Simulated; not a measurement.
Method: DFT PBE, scalar-relativistic, plane waves, PAW. All cells share a 420 eV cutoff and Γ-centred k meshes spaced at most about 0.3 Å⁻¹ (2π included). No spin polarisation.

Temperature and zero-point effects are left out.

Two forms of Mg3TeSe2 were relaxed alike.

A.

Space group P-4m2 (No. 115). a = 3.891 Å, b = 3.891 Å, c = 11.739 Å, α = 90.00°, β = 90.00°, γ = 90.00°
```tsv
atom	site	symmetry	x	y	z
Mg	1b	-4m2	0.5000	0.5000	0.0000
Mg	2g	2mm.	0.0000	0.5000	0.4046
Te	1a	-4m2	0.0000	0.0000	0.0000
Se	2g	2mm.	0.0000	0.5000	0.6303
```

B.

Space group P-3m1 (No. 164). a = 4.008 Å, b = 4.008 Å, c = 9.823 Å, α = 90.00°, β = 90.00°, γ = 120.00°
| atom | site | symmetry | x | y | z |
| --- | --- | --- | --- | --- | --- |
| Mg | 2d | 3m. | 0.3333 | 0.6667 | 0.1817 |
| Mg | 1b | -3m. | 0.0000 | 0.0000 | 0.5000 |
| Te | 1a | -3m. | 0.0000 | 0.0000 | 0.0000 |
| Se | 2d | 3m. | 0.3333 | 0.6667 | 0.6593 |

**Question.** Which would you expect to be lower, and how large is the difference?

**Answer.** B is lower, by 179 meV/atom. A has space group P-4m2 (No. 115), 29.6 Å³/atom and a gap of 0.30 eV on its mesh; B has Te and Se ordered on rock salt sites, space group P-3m1 (No. 164), 22.8 Å³/atom and a gap of 0.50 eV. Counting Se or Te atoms around Mg (for each partner element, those within 1.25 times its shortest distance or 1.15 times the sum of covalent radii, where it is the nearest in units of that sum or under 1.3; a slash parts the counts of unlike sites), A has Mg 4/5 and B has Mg 6. Both come from invented guesses.

Weakly bound directions are ill-defined at this level, which has no dispersion term (P-4m2), and this can change margins and order among such cells. These runs have no spin–orbit coupling, which can matter for Te. Kohn–Sham gaps at this level usually fall short of measured ones. The missing spin–orbit coupling can work the other way here. Cells relaxed within their symmetry can be saddle points.
